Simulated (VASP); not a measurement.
From an unnamed-code input to VASP: SnS (strained rocksalt)

Unnamed-code input

```yaml
crystal:
  lattice:
    - [-0.1286689273, 2.8620032497, 2.8620032497]
    - [2.8620032497, -0.1286689273, 2.8620032497]
    - [2.8620032497, 2.8620032497, -0.1286689273]
  atoms:
    - { symbol: Sn, position: [0.0, 0.0, 0.0] }
    - { symbol: S, position: [0.5, 0.5, 0.5] }
kpoints:
  mp_grid: { grid: [8, 8, 8] }
  band_path:
    path:
      - [0.0, 0.0, 0.0]
      - [0.5, 0.0, 0.5]
      - [0.625, 0.25, 0.625]
      - [0.375, 0.375, 0.75]
      - [0.5, 0.5, 0.5]
      - [0.5, 0.25, 0.75]
      - [0.5, 0.475, 0.525]
      - [-0.054525, -0.005046, 0.480632]
      - [0.468587, 0.49528, -0.471354]
    npoints: 1
hamiltonian:
  xc: r2scan
scf:
  occupations: { method: fermi_dirac, width: 0.02 }
  n_extra_bands: 4
output:
  forces: true
  stress: true
  eigenvalues: true
```

Problem. Translate this input to VASP.

Solution. 

INCAR

```
NSW = 0
METAGGA = R2SCAN
LCHARG = .FALSE.
NBANDS = 17
ENCUT = 520
NELM = 120
EDIFF = 1E-7
PREC = Accurate
ISIF = 2
LREAL = .FALSE.
ISMEAR = -1
SIGMA = 0.02
ALGO = Normal
LASPH = .TRUE.
LWAVE = .FALSE.
IBRION = -1
```

KPOINTS

```
KPOINTS created by Atomic Simulation Environment
0
Gamma
8 8 8
0 0 0
```

KPOINTS_OPT

```
special points
9
Reciprocal
0.0000000000 0.0000000000 0.0000000000 1
0.5000000000 0.0000000000 0.5000000000 1
0.6250000000 0.2500000000 0.6250000000 1
0.3750000000 0.3750000000 0.7500000000 1
0.5000000000 0.5000000000 0.5000000000 1
0.5000000000 0.2500000000 0.7500000000 1
0.5000000000 0.4750000000 0.5250000000 1
-0.0545250000 -0.0050460000 0.4806320000 1
0.4685870000 0.4952800000 -0.4713540000 1
```

POSCAR

```
Sn S
 1.0000000000000000
    -0.1286689273000000    2.8620032496999999    2.8620032496999999
     2.8620032496999999   -0.1286689273000000    2.8620032496999999
     2.8620032496999999    2.8620032496999999   -0.1286689273000000
 Sn  S
   1   1
Cartesian
  0.0000000000000000  0.0000000000000000  0.0000000000000000
  2.7976687860500005  2.7976687860500005  2.7976687860500005
```

VASP ran with the recommended PBE PAW datasets (20 valence electrons in the cell). Other inputs would serve too.

```csv
,unnamed code,VASP
gap between bands v and c,-0.34 eV (bands overlap: a metal),-0.34 eV (bands overlap: a metal)
least direct gap,0.03 eV,0.03 eV
pressure,-1.3 GPa,-1.3 GPa
```

Datasets and cutoffs are each program's own. VASP's cell holds 20 valence electrons and the unnamed code's 20. The unnamed code's stress includes a Pulay correction; VASP's doesn't.

Cost: the r2SCAN single point behind this (2 atoms in its input) took 2.8 min (wall time) on one MPI rank of Intel Xeon Platinum 8488C. Launch command: `mpirun -np 1 vasp_std`. The host was shared, so the time is rough.
